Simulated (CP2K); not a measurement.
## Rb3Bi: one setting at a time in CP2K

Simulated with CP2K 2026.2. This is a test of settings. The cell was built from a prototype and was relaxed with r2SCAN in plane waves (unnamed code). Not every such cell is a known phase. All runs are without spin polarisation.

The symmetry is Fm-3m (No. 225, cubic); conventional cell a = 8.989 Å, 45.39 Å³ an atom. Around Rb lie 4 Rb at 3.89 Å and 4 Bi at 3.89 Å; around Rb lie 8 Rb at 3.89 Å and 6 Bi at 4.49 Å; around Bi lie 14 Rb at 3.89–4.49 Å.

The base run uses PBE in the SZV-MOLOPT-SR basis.

```
&GLOBAL
 PROJECT run
 RUN_TYPE ENERGY_FORCE
 PRINT_LEVEL LOW
&END GLOBAL
&FORCE_EVAL
 METHOD QS
 STRESS_TENSOR ANALYTICAL
 &DFT
  BASIS_SET_FILE_NAME BASIS_MOLOPT
  POTENTIAL_FILE_NAME GTH_POTENTIALS
  &QS
   EXTRAPOLATION USE_GUESS
  &END QS
  &MGRID
   CUTOFF 350
   REL_CUTOFF 50
  &END MGRID
  &XC
   &XC_FUNCTIONAL PBE
   &END XC_FUNCTIONAL
  &END XC
  &KPOINTS
   SCHEME MONKHORST-PACK 5 5 5
   SYMMETRY F
   FULL_GRID F
  &END KPOINTS
  &SCF
   ADDED_MOS 10
   EPS_SCF 1e-6
   MAX_SCF 80
   &DIAGONALIZATION
   &END DIAGONALIZATION
   &MIXING
    METHOD BROYDEN_MIXING
    ALPHA 0.3
   &END MIXING
   &SMEAR
    METHOD FERMI_DIRAC
    ELECTRONIC_TEMPERATURE [K] 232
   &END SMEAR
   &PRINT
    &ITERATION_INFO
    &END ITERATION_INFO
   &END PRINT
  &END SCF
  &PRINT
   &BAND_STRUCTURE
    FILE_NAME bands.bs
    ADDED_MOS 6
    &KPOINT_SET
     UNITS B_VECTOR
     SPECIAL_POINT 0.00000000 0.00000000 0.00000000
     NPOINTS 0
    &END KPOINT_SET
    &KPOINT_SET
     UNITS B_VECTOR
     SPECIAL_POINT 0.50000000 0.00000000 0.50000000
     NPOINTS 0
    &END KPOINT_SET
    &KPOINT_SET
     UNITS B_VECTOR
     SPECIAL_POINT 0.62500000 0.25000000 0.62500000
     NPOINTS 0
    &END KPOINT_SET
    &KPOINT_SET
     UNITS B_VECTOR
     SPECIAL_POINT 0.37500000 0.37500000 0.75000000
     NPOINTS 0
    &END KPOINT_SET
    &KPOINT_SET
     UNITS B_VECTOR
     SPECIAL_POINT 0.50000000 0.50000000 0.50000000
     NPOINTS 0
    &END KPOINT_SET
    &KPOINT_SET
     UNITS B_VECTOR
     SPECIAL_POINT 0.50000000 0.25000000 0.75000000
     NPOINTS 0
    &END KPOINT_SET
    &KPOINT_SET
     UNITS B_VECTOR
     SPECIAL_POINT 0.00000000 0.50000000 0.50000000
     NPOINTS 0
    &END KPOINT_SET
   &END BAND_STRUCTURE
  &END PRINT
 &END DFT
 &SUBSYS
  &CELL
   A 6.35583564 0.00000000 0.00000000
   B 3.17791782 5.50431513 0.00000000
   C 3.17791782 1.83477171 5.18951807
  &END CELL
  &COORD
   SCALED
   Rb 0.25000000 0.25000000 0.25000000
   Rb 0.75000000 0.75000000 0.75000000
   Rb 0.50000000 0.50000000 0.50000000
   Bi 0.00000000 -0.00000000 -0.00000000
  &END COORD
  &KIND Rb
   BASIS_SET SZV-MOLOPT-SR-GTH
   POTENTIAL GTH-PBE
  &END KIND
  &KIND Bi
   BASIS_SET SZV-MOLOPT-SR-GTH
   POTENTIAL GTH-PBE
  &END KIND
 &END SUBSYS
 &PRINT
  &STRESS_TENSOR
  &END STRESS_TENSOR
  &FORCES
  &END FORCES
 &END PRINT
&END FORCE_EVAL
```

Command: `cp2k.psmp -i run.inp`. It took 15 s on 2 threads of Intel(R) Xeon(R) 6975P-C (Granite Rapids), on a shared host, peak memory 0.39 GiB.

It converged with no gap at the points read and a pressure of 3.33 GPa (positive in compression). Pressures on CP2K's grid carry noise of some tenths of a GPa.

Each further run moved one setting: XC_FUNCTIONAL (functional, with the PBE potentials kept); ELECTRONIC_TEMPERATURE (smearing temperature in K); ALPHA (mixing weight). Changes are from the base run, which isn't itself converged in every setting; energies of another Hamiltonian, functional, basis or charge aren't compared, and those at a high electronic temperature are mostly its entropy term. CP2K's gap is over the listed points.

```csv
setting,how it ended,gap change (eV),energy change (meV/atom),pressure change (GPa),time (s)
XC_FUNCTIONAL = BLYP,converged,0.00,–,0.56,14
ELECTRONIC_TEMPERATURE = 1000,converged,0.00,-2.3,0.04,13
ALPHA = 0.6,converged,0.00,0.0,0.00,11
ALPHA = 0.05,converged,0.00,0.0,0.00,14
XC_FUNCTIONAL = PADE,converged,-0.01,–,-0.91,11
ALPHA = 1.5 (poor on purpose),converged,0.00,0.0,0.00,12
```

ALPHA = 0.6 changes nothing that matters here. ALPHA = 0.05 changes nothing that matters here. ALPHA = 1.5 changes nothing that matters here.

Spin-orbit coupling is left out; in compounds of Pb, Bi, Tl or Hg it can lower a gap by up to about 1 eV, split its edges or invert the bands.
